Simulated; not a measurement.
Relaxed sheet of BN (a trial structure of the honeycomb type), cell area A = 5.451 Å²:

```yaml
crystal:
  lattice:
    - [2.50884, 0.00000, 0.00000]
    - [-1.25442, 2.17272, 0.00000]
    - [0.00000, 0.00000, 28.00000]
  periodic: [true, true, false]
  atoms:
    - { symbol: B, position: [0.33333, 0.66667, 0.50000] }
    - { symbol: N, position: [0.66667, 0.33333, 0.50000] }
```

The calculation used DFT PBE+D3(BJ), scalar-relativistic, plane waves, PAW. Cutoff 420 eV; k points 12×12×1 on the computed 2-atom cell (Γ-centred); Gaussian smearing, width 0.02 eV; no spin polarisation. No periodic images along c.

Under biaxial strain, atoms relaxed, stress positive in compression; ΔE is the free energy at this smearing, of which the stress is the derivative:

```
strain (%)  σxx (N/m)  σyy (N/m)  ΔE (meV/cell) thickness (Å)
        -2      7.859      7.859          51.05          0.000
        +2     -6.475     -6.475          46.10          0.000
```

Q: Which in-plane elastic constants follow from the stresses?

A: With εxx = εyy = ε the tension along x is (C11 + C12)ε. The central difference gives C11 + C12 = (7.859 − (-6.475))/0.04 = 358.3 N/m and C22 + C12 = 358.3 N/m. The layer modulus for a change of area, (C11 + C22 + 2C12)/4, is 179.2 N/m.

Q: Do the energies agree?

A: The second difference [ΔE(−ε) + ΔE(+ε)]/(A·ε²) = (51.05 + 46.10) meV/(5.451 Å² × 0.0004) × 16.02 N/m per eV/Å² = 713.8 N/m should equal C11 + C22 + 2C12 = 716.7 N/m; they differ by 0.4 %, so the two routes agree. The stress in compression and in tension differ in size because of the third-order constants.

Q: The gap on the k mesh is 4.622 eV at −2 %, 4.675 eV unstrained and 4.521 eV at +2 %. What is its slope?

A: On the stretched side -77 meV a percent, on the compressed side 26 meV a percent. The slopes differ in sign or size, which suggests that different band extrema set the gap on the two sides.

The BN sheet is stiff against a change of area, with a layer modulus of 179.2 N/m, because in-plane strain directly stretches or compresses the strong, polar sp² σ bonds. The larger stress in compression reflects bond anharmonicity: repulsion steepens at short distance, while the restoring force softens on stretching.

The gap is largest in the unstrained sheet and falls on both sides. Its π and π* edges at K are mainly N and B pz in character, and the gap between them owes much to the electronegativity difference. The fall under compression probably marks a switch of the conduction edge to the nearly-free-electron state at Γ, which responds differently to strain from the π* state; band-resolved energies would test this. The absolute gaps lie well below the known quasiparticle gap of monolayer BN, as expected of a semilocal functional.

The zero thickness in compression does not establish stability against rippling, since the two-atom cell excludes long-wavelength buckling and a symmetric flat start can remain flat even when unstable.

Wall-clock times with 2 atoms in the input, where recorded: PBE+D3(BJ) relaxation (5 runs), 6.4 to 8 s each on one thread (processor not recorded); PBE+D3(BJ) cell relaxation, 32 s on one thread of Intel Xeon at 2.5 GHz (Skylake/Cascade Lake). Launch command of the longest: `dft run input.yaml --threads 1 --pin off --max-ram 2560MiB --backend cpu --events-out ev --progress --plain --runs-dir out`. This isn't a like-for-like benchmark. Some hosts were shared, so the times are rough. The program was a development build.
